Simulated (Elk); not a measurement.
The nuclei carry fractional charges, and the cell as many electrons: an alchemical model of alloying.

Elk 11.2.3 (with local patches), all-electron APW+lo, PBE, scalar-relativistic bands, R·Kmax = 7.5, lmax = 8, energies extrapolated to zero smearing, Fermi–Dirac smearing of 0.082 eV, spheres of 2.38 bohr, meshes bcc 18×18×18, fcc 17×17×17, hcp 16×16×9; all structures at 14.38 Å³/atom, hcp at c/a = 1.62. For eight real non-magnetic metals such differences agreed with a second LAPW code within 2 meV/atom on the same meshes, but the meshes themselves leave up to 10 meV/atom. N(EF) comes from the interpolated density of states. The volume was set, not relaxed.

```tsv
structure	E − E(bcc, no spin) (meV/atom)	N(EF), interpolated DOS (states/eV/atom)
bcc	0.0	0.40
fcc	-112.2	0.41
hcp	-82.6	0.43
```

Question: Which nuclear charge gives this table?

Answer: Z = 13.29, between Al and Si. Other candidates weren't computed, and some may come near.

Cost: 3 timed runs behind this took 18 to 25 s of wall time each, on one thread of Intel Xeon Platinum 8259CL (Skylake/Cascade Lake). Launch command: `OMP_NUM_THREADS=1 elk`. The hosts were shared with other jobs, which can slow a run.
